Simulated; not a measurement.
# Phonon dispersion of GeCl2

Computed with DFT PBE+D3(BJ), scalar-relativistic, plane waves, PAW. Cutoff 420 eV, 6×4×4 k-points (Γ-centred), fixed occupations. No spin polarisation. Phonons by linear response, acoustic sum rule imposed.

Equilibrium structure at this level:
```
Ge Cl
1.0
     4.34813    0.00932    0.01690
     2.11597    5.74854    0.01675
     1.34584    0.86742    6.44072
Ge Cl
2 4
Direct
  0.77567 0.50415 0.26696
  0.22433 0.49585 0.73304
  0.96565 0.78454 0.34866
  0.69329 0.73015 0.90660
  0.30671 0.26985 0.09340
  0.03435 0.21546 0.65134
```

The structure comes from a generated guess, relaxed at this level; another structure or a mixture of phases may lie lower. The q mesh is coarse, so values between its points are rough.

Force constants from linear response on a 2×1×1 q mesh.

Q: Is the structure dynamically stable on this mesh?

A: Yes, on this mesh: no mode is imaginary. Between the mesh points the interpolation dips to 61i cm⁻¹.

Q: Give the frequencies (cm⁻¹; i marks imaginary ones) at the irreducible q points, in fractions of the reciprocal vectors, the Γ row without the LO field.

A:
| q | star | frequencies |
| --- | --- | --- |
| 0.000 0.000 0.000 | 1 | 0 0 0 42 61 75 94 101 109 137 141 147 163 180 232 254 271 280 |
| -0.500 0.000 0.000 | 1 | 31 33 49 59 63 71 92 98 99 123 141 148 161 181 233 241 281 307 |

The PBE+D3(BJ) phonon run behind this took 17 min on one thread of Arm Neoverse V2, with a peak memory of 1.7 GiB. Command: `dft run input.yaml --threads 1 --pin off --max-ram 3072MiB --backend cpu --events-out ev --progress --plain --runs-dir out`. The host was shared, and the program was a development build.
